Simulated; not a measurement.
## Vibrational response of TiGe at 22 GPa

Method: DFT PBEsol, scalar-relativistic, plane waves, PAW. Plane waves to 420 eV; Γ-centred k mesh 10×10×10; Gaussian smearing of 0.01 eV. No spin polarisation. Phonons by linear response, acoustic sum rule imposed.

The cell, relaxed at 22 GPa:
```
CELL_PARAMETERS angstrom
0.00000 2.67570 2.67570
2.67570 0.00000 2.67570
2.67570 2.67570 0.00000
ATOMIC_POSITIONS crystal
Ti 0.00000 0.00000 0.00000
Ge 0.25000 0.25000 0.25000
```

The cell was built by swapping an element in a database structure (itself possibly hypothetical) and relaxing; it need not be the stable form of this composition. In a metal, frequencies and elastic constants depend on the k mesh and the smearing, soft modes and shear constants most.

(1) Is this structure stable against zone-centre distortions?

(2) List the optical modes at Γ (i marks imaginary ones).

Answers

(1) Yes, at Γ: no optical mode is imaginary. Strains and other wave vectors aren't tested by this run.

(2)
```csv
frequency (THz),degeneracy
10.15,3
```

Cost: the PBEsol phonon run behind this took 15 s of wall time on one thread (processor not recorded). The program was a development build.
